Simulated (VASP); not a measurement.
**GaSb (strained wurtzite): a PBE single-point calculation in VASP**

INCAR

```
LWAVE = .FALSE.
GGA = PE
LCHARG = .FALSE.
EDIFF = 1E-7
IBRION = -1
SIGMA = 0.02
NSW = 0
ISMEAR = -1
LASPH = .TRUE.
NBANDS = 26
NELM = 120
ISIF = 2
ENCUT = 520
PREC = Accurate
LREAL = .FALSE.
```

KPOINTS

```
KPOINTS created by Atomic Simulation Environment
0
Gamma
12 12 4
0 0 0
```

KPOINTS_OPT

```
special points
6
Reciprocal
0.0000000000 0.0000000000 0.0000000000 1
0.5000000000 0.0000000000 0.0000000000 1
0.3333333333 0.3333333333 0.0000000000 1
0.0000000000 0.0000000000 0.5000000000 1
0.5000000000 0.0000000000 0.5000000000 1
0.3333333333 0.3333333333 0.5000000000 1
```

POSCAR

```
Ga Sb
 1.0000000000000000
     4.1939296330717388    0.0000000000288674    0.0000000000000000
    -2.0969648165608694    3.6320496039100414    0.0000000000000000
     0.0000000000000000    0.0000000000000000    6.9063605487000004
 Ga  Sb
   2   2
Cartesian
 -0.0000000000166666  2.4213664026163166  0.0045566389877674
  2.0969648165275361  1.2106832013225919  3.4577369133377682
 -0.0000000000166666  2.4213664026163166  2.5853285667747334
  2.0969648165275361  1.2106832013225919  6.0385088411247327
```

VASP ran with the recommended PBE PAW datasets (36 valence electrons in the cell).

Command

```
mpirun -np 1 vasp_std
```

OSZICAR

```
N       E                     dE             d eps       ncg     rms          rms(c)
DAV:   1     0.239634730783E+03    0.23963E+03   -0.16477E+04  2974   0.180E+03
DAV:   2     0.128610622353E+02   -0.22677E+03   -0.21906E+03  3300   0.420E+02
DAV:   3    -0.136655505560E+02   -0.26527E+02   -0.26000E+02  3676   0.118E+02
DAV:   4    -0.144849984499E+02   -0.81945E+00   -0.81694E+00  3338   0.218E+01
DAV:   5    -0.145074031020E+02   -0.22405E-01   -0.22398E-01  4070   0.346E+00    0.507E+00
DAV:   6    -0.144003345359E+02    0.10707E+00   -0.15328E-01  4162   0.520E+00    0.302E+00
DAV:   7    -0.143636819200E+02    0.36653E-01   -0.11795E-01  3276   0.230E+00    0.433E-01
DAV:   8    -0.143655919502E+02   -0.19100E-02   -0.17241E-02  3342   0.150E+00    0.130E-01
DAV:   9    -0.143663850534E+02   -0.79310E-03   -0.21031E-03  3294   0.434E-01    0.475E-02
DAV:  10    -0.143664434755E+02   -0.58422E-04   -0.24627E-04  3662   0.197E-01    0.171E-02
DAV:  11    -0.143665005144E+02   -0.57039E-04   -0.81913E-05  4122   0.559E-02    0.641E-03
DAV:  12    -0.143665098351E+02   -0.93207E-05   -0.15211E-05  3314   0.185E-02    0.329E-03
DAV:  13    -0.143665103315E+02   -0.49632E-06   -0.81734E-07  3490   0.758E-03    0.492E-04
DAV:  14    -0.143665103854E+02   -0.53938E-07   -0.11183E-07  2518   0.313E-03
   1 F= -.14366510E+02 E0= -.14366509E+02  d E =-.239716E-05
       N       E                     dE             ncg
DAV:   1     0.452590512721E+04   -0.44711E+04      312
DAV:   2     0.319699484074E+04   -0.13289E+04      344
DAV:   3     0.304076957024E+04   -0.15623E+03      396
DAV:   4     0.303597434022E+04   -0.47952E+01      348
DAV:   5     0.303583770313E+04   -0.13664E+00      456
DAV:   6     0.303583313893E+04   -0.45642E-02      398
DAV:   7     0.303583309998E+04   -0.38955E-04      446
DAV:   8     0.303583309939E+04   -0.59321E-06      392
DAV:   9     0.303583309938E+04   -0.48703E-08      294
```

From OUTCAR

```
k-points           NKPTS =     57   k-points in BZ     NKDIM =     57   number of bands    NBANDS=     26

   NELECT =      36.0000    total number of electrons

   dimension x,y,z NGX =    32 NGY =   32 NGZ =   54
   dimension x,y,z NGXF=    64 NGYF=   64 NGZF=  108

  energy-cutoff  :      520.00
  volume of cell :      105.20
      direct lattice vectors                 reciprocal lattice vectors
     4.193929633  0.000000000  0.000000000     0.238439861  0.137663318  0.000000000
    -2.096964817  3.632049604  0.000000000    -0.000000000  0.275326636  0.000000000
     0.000000000  0.000000000  6.906360549     0.000000000  0.000000000  0.144794062

 k-points in reciprocal lattice and weights: KPOINTS created by Atomic Simulation Env
   0.00000000  0.00000000  0.00000000       0.002
   0.08333333  0.00000000  0.00000000       0.010
   0.16666667  0.00000000  0.00000000       0.010
   0.25000000  0.00000000  0.00000000       0.010
   0.33333333  0.00000000  0.00000000       0.010
   0.41666667  0.00000000  0.00000000       0.010
   0.50000000  0.00000000  0.00000000       0.005
   0.08333333  0.08333333  0.00000000       0.010
   ...

 E-fermi :   6.0399

 k-point     1 :       0.0000    0.0000    0.0000
  band No.  band energies     occupation
      1      -9.4951      2.00000
      2      -9.4562      2.00000
      3      -9.4534      2.00000
      4      -9.4534      2.00000
      5      -9.4428      2.00000
      6      -9.4428      2.00000
      7      -9.3951      2.00000
      8      -9.3951      2.00000
      9      -9.3892      2.00000
     10      -9.3892      2.00000
     11      -6.3322      2.00000
     12      -4.4881      2.00000
     13      -1.0556      2.00000
     14       4.4510      2.00000
     15       4.4510      2.00000
     16       5.6672      2.00000
     17       5.9047      1.99769
     18       5.9047      1.99769
     19       6.1612      0.00465
     20       6.5545      0.00000
     21       8.3344      0.00000
     22       8.3344      0.00000
     23       8.7902      0.00000
     24      10.3468      0.00000
     25      10.3468      0.00000
     26      11.4673      0.00000

 k-point     2 :       0.0833    0.0000    0.0000
  band No.  band energies     occupation
      1      -9.4967      2.00000
      2      -9.4569      2.00000
      3      -9.4546      2.00000
      4      -9.4524      2.00000
      5      -9.4415      2.00000
      6      -9.4414      2.00000
      7      -9.3957      2.00000
      8      -9.3952      2.00000
      9      -9.3899      2.00000
     10      -9.3890      2.00000
     11      -6.2614      2.00000
     12      -4.4240      2.00000
     13      -1.0275      2.00000
     14       3.7226      2.00000
     15       4.2899      2.00000
     16       4.9109      2.00000
     17       5.5508      2.00000
     18       5.7760      2.00000
     19       6.7780      0.00000
     20       7.2023      0.00000
     21       8.3287      0.00000
     22       8.5229      0.00000
     23       9.0383      0.00000
     24      10.3358      0.00000
     25      10.6402      0.00000
     26      11.8418      0.00000

 k-point     3 :       0.1667    0.0000    0.0000
  band No.  band energies     occupation
      1      -9.5008      2.00000
      2      -9.4648      2.00000
      3      -9.4519      2.00000
      4      -9.4495      2.00000
      5      -9.4379      2.00000
      6      -9.4376      2.00000
      7      -9.3972      2.00000
      8      -9.3952      2.00000
      9      -9.3916      2.00000
     10      -9.3884      2.00000
     11      -6.0519      2.00000
     12      -4.2379      2.00000
     13      -0.9710      2.00000
     14       2.6273      2.00000
     15       3.5977      2.00000
     16       3.9239      2.00000
     17       5.1802      2.00000
     18       5.4552      2.00000
     19       7.0833      0.00000
     20       7.7345      0.00000
     21       8.8571      0.00000
     22       8.9607      0.00000
     23       9.2376      0.00000
     24      10.9273      0.00000
     25      11.2089      0.00000
     26      11.4013      0.00000

 k-point     4 :       0.2500    0.0000    0.0000
  band No.  band energies     occupation
      1      -9.5062      2.00000
      2      -9.4756      2.00000
      3      -9.4481      2.00000
      4      -9.4460      2.00000
      5      -9.4332      2.00000
      6      -9.4327      2.00000
      7      -9.3994      2.00000
      8      -9.3947      2.00000
      9      -9.3937      2.00000
     10      -9.3876      2.00000
     11      -5.7146      2.00000
     12      -3.9548      2.00000
     13      -0.9860      2.00000
     14       1.7595      2.00000
     15       2.3298      2.00000
     16       3.5277      2.00000
     17       4.6210      2.00000
     18       5.0837      2.00000
     19       6.9432      0.00000
     20       7.9044      0.00000
     21       9.1884      0.00000
     22       9.3468      0.00000
     23       9.5841      0.00000
     24      11.2083      0.00000
     25      12.1990      0.00000
     26      12.2964      0.00000

 k-point     5 :       0.3333    0.0000    0.0000
  band No.  band energies     occupation
      1      -9.5111      2.00000
      2      -9.4863      2.00000
      3      -9.4445      2.00000
      4      -9.4429      2.00000
      5      -9.4286      2.00000
      6      -9.4278      2.00000
      7      -9.4018      2.00000
      8      -9.3957      2.00000
      9      -9.3935      2.00000
     10      -9.3867      2.00000
     11      -5.2755      2.00000
     12      -3.6480      2.00000
     13      -1.1903      2.00000
     14       1.1653      2.00000
     15       1.3958      2.00000
     16       3.2014      2.00000
     17       3.9933      2.00000
     18       4.7681      2.00000
     19       6.7549      0.00000
     20       7.8628      0.00000
     21       9.2778      0.00000
     22       9.5036      0.00000
     23       9.6661      0.00000
     24      12.2438      0.00000
     25      12.3196      0.00000
     26      12.7318      0.00000

 k-point     6 :       0.4167    0.0000    0.0000
  band No.  band energies     occupation
      1      -9.5144      2.00000
      2      -9.4943      2.00000
      3      -9.4421      2.00000
      4      -9.4410      2.00000
      5      -9.4255      2.00000
      6      -9.4243      2.00000
      7      -9.4036      2.00000
      8      -9.3970      2.00000
      9      -9.3921      2.00000
     10      -9.3859      2.00000
     11      -4.8066      2.00000
     12      -3.4924      2.00000
     13      -1.3947      2.00000
     14       0.2597      2.00000
     15       1.4217      2.00000
     16       2.9918      2.00000
     17       3.4418      2.00000
     18       4.5627      2.00000
     19       6.6082      0.00000
     20       7.7662      0.00000
     21       9.2512      0.00000
     22       9.5200      0.00000
     23       9.9779      0.00000
     24      11.8199      0.00000
     25      12.5260      0.00000
     26      13.6094      0.00000

 k-point     7 :       0.5000    0.0000    0.0000
  band No.  band energies     occupation
      1      -9.5155      2.00000
      2      -9.4972      2.00000
      3      -9.4413      2.00000
      4      -9.4404      2.00000
      5      -9.4245      2.00000
      6      -9.4230      2.00000
      7      -9.4043      2.00000
      8      -9.3975      2.00000
      9      -9.3915      2.00000
     10      -9.3855      2.00000
     11      -4.5493      2.00000
     12      -3.5291      2.00000
     13      -1.3871      2.00000
     14      -0.1610      2.00000
     15       1.5175      2.00000
     16       2.9199      2.00000
     17       3.1948      2.00000
     18       4.4919      2.00000
     19       6.5532      0.00000
     20       7.7240      0.00000
     21       9.2134      0.00000
     22       9.5130      0.00000
     23      10.2890      0.00000
     24      11.3693      0.00000
     25      12.9161      0.00000
     26      13.1348      0.00000

 k-point     8 :       0.0833    0.0833    0.0000
  band No.  band energies     occupation
      1      -9.4995      2.00000
      2      -9.4623      2.00000
      3      -9.4527      2.00000
      4      -9.4504      2.00000
      5      -9.4390      2.00000
      6      -9.4388      2.00000
      7      -9.3965      2.00000
      8      -9.3955      2.00000
      9      -9.3908      2.00000
     10      -9.3887      2.00000
     11      -6.1211      2.00000
     12      -4.2988      2.00000
     13      -0.9845      2.00000
     14       2.9504      2.00000
     15       3.8566      2.00000
     16       4.0626      2.00000
     17       5.3255      2.00000
     18       5.4757      2.00000
     19       7.3576      0.00000
     20       7.5446      0.00000
     21       8.3346      0.00000
     22       8.9965      0.00000
     23       9.4137      0.00000
     24      10.2731      0.00000
     25      11.3659      0.00000
     26      11.4761      0.00000

 ...

  Total        5.2122726      5.2122726      5.4427660     -0.0000000     -0.0000000     -0.0000000
  in kB       79.3808139     79.3808139     82.8911356     -0.0000000     -0.0000000     -0.0000000
  external PRESSURE =      80.5509211 kB  Pullay stress =       0.0000000 kB

 POSITION                                       TOTAL-FORCE (eV/Angst)
 -----------------------------------------------------------------------------------
     -0.00000      2.42137      0.00456        -0.000000     -0.000000     -0.002182
      2.09696      1.21068      3.45774         0.000000      0.000000     -0.002182
     -0.00000      2.42137      2.58533         0.000000     -0.000000      0.002182
      2.09696      1.21068      6.03851         0.000000      0.000000      0.002182
 -----------------------------------------------------------------------------------
    total drift:                               -0.000000     -0.000000     -0.000084

  FREE ENERGIE OF THE ION-ELECTRON SYSTEM (eV)
  ---------------------------------------------------
  free  energy   TOTEN  =       -14.3665103854 eV

  energy  without entropy=      -14.3665079882  energy(sigma->0) =      -14.36650919
```

The gap between bands v and c is 0.26 eV, the least direct gap is 0.26 eV and the pressure is 8.1 GPa.

Band v is the last that the valence electrons fill when counted band by band, and c is the next.

The run took about 2 min on one core of a shared host (Intel Xeon Platinum 8488C) and held 0.36 GiB at most.
